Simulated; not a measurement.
## Two states of MnSnF$_{6}$

```xyz
8
Lattice="2.6760 4.6902 -0.0471 -2.5387 4.6109 0.0112 -0.0965 -3.1184 4.5682" Properties=species:S:1:pos:R:3 pbc="T T T"
Sn    0.1166    0.3266    0.0502
Mn   -0.0372    3.1207    2.3580
F    -0.7211    4.8418    1.3282
F    -0.8942    1.4026    1.3370
F    -0.2151    7.7770    1.0915
F     0.9372    1.1625    3.5960
F     1.1890    4.7303    3.2399
F     0.4029   -1.2277    3.3717
```

Level: r2SCAN, with U_eff = 6.42 eV on Mn d (atomic projectors); 500 eV; 4×4×4 (shifted by 0.5, 0.5, 0 steps) mesh; fermi-dirac occupations (width 0.1 eV); the program, fixed geometry.

State A: no moments (no spin polarisation). State B: Mn2 up (collinear spin).

Problem. Compare the two self-consistent states.

Solution. State B is lower by 865.0 meV an atom at zero smearing; in free energy at this smearing B lies -856.4 meV an atom from A.

```
state  free energy (meV/atom)  largest moment in a small sphere (μB)  net moment (μB/cell)  gap on mesh (eV)  pressure (GPa)  largest force (eV/Å)
    A                   856.4                                   0.00                  0.00             metal           -13.8                  3.85
    B                     0.0                                   4.33                  5.00              2.55           -10.6                  3.97
```

Origin: a strained cell with displaced atoms, so it need not be a known compound. Caveats: an odd or shifted mesh can miss the band edges, so this level's true gap may be smaller; no spin-orbit coupling, which can shift this gap by tenths of an eV; atoms or cell far from equilibrium; odd electron count without spin polarisation, so a magnetic state may lie lower; the Fermi level lies in a narrow band between gaps, which spin or distortion may split; the k mesh is coarse if the cell is a metal.

Timing: of two timed runs behind this (inputs of 8 atoms), the shorter needed 2.7 min of wall time and the longer 2.8 min, on one thread of Arm Neoverse V2. Launch command: `dft run input.yaml --threads 1 --pin off --max-ram 2560MiB --backend cpu --events-out ev --progress --plain --runs-dir out`. The hosts were shared with other jobs. The program was a development build.
